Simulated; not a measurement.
Method: DFT PBE, scalar-relativistic, plane waves, PAW. Settings of the last relaxation (6-atom cell): 420 eV, 12×12×4 k points, Gaussian smearing of 0.02 eV, no spin polarisation.

Energies over the elements count from the elements' standard structures at the same level, with no fitted energy shifts.

Question: Propose a candidate for a trigonal narrow-gap semiconductor made of Al, In and Sb, with a gap near 0.4 eV, a formation energy near −0.14 eV/atom and about 32 Å³ per atom, in a cell of 6 atoms.

Answer: Al₂InSb₃, space group P3m1 (No. 156). Al on its first site is surrounded by 4 Sb at 2.68–2.73 Å; Al on its second site is surrounded by 4 Sb at 2.70–2.73 Å; In has 4 Sb at 2.81–2.86 Å; around Sb on its first site lie 3 Al at 2.73 Å and 1 In at 2.86 Å; 2 more sites not described.

```
Al In Sb
1.0
     4.49333    0.00000    0.00000
    -2.24666    3.89133    0.00000
     0.00000    0.00000   11.02718
Al In Sb
2 1 3
Direct
  0.33333 0.66667 0.41109
  0.66667 0.33333 0.08823
  0.00000 0.00000 0.75167
  0.00000 0.00000 0.01113
  0.33333 0.66667 0.65454
  0.66667 0.33333 0.33333
```

- Volume per atom: 32.14 Å³
- Density: 4.60 g/cm³
- Energy over the elements: −0.142 eV/atom
- Gap on the 12×12×4 mesh of the 6-atom cell: 0.44 eV

The structure comes from a generated guess, relaxed at this level; another structure or a mixture of phases may lie lower. The answer needn't be unique; the calculation gave this one.

Spin–orbit coupling, which can matter for Sb, is left out. Kohn–Sham gaps at this level usually fall short of measured ones. The missing spin–orbit coupling can work the other way here. Symmetry constrained the relaxation, so the result can be a saddle point.

Wall time of the runs with 6 atoms in the input, where recorded: PBE single point, 23 s; PBE cell relaxation (2 runs), 2.2 to 8.3 min each. They ran on one thread of Intel Xeon at 2.5 GHz (Skylake/Cascade Lake). Launch command: `dft run input.yaml --threads 1 --pin off --max-ram 2560MiB --backend cpu --events-out ev --progress --plain --runs-dir out`. The times give a sense of scale, and aren't a controlled comparison. The hosts were shared, and the program was a development build.
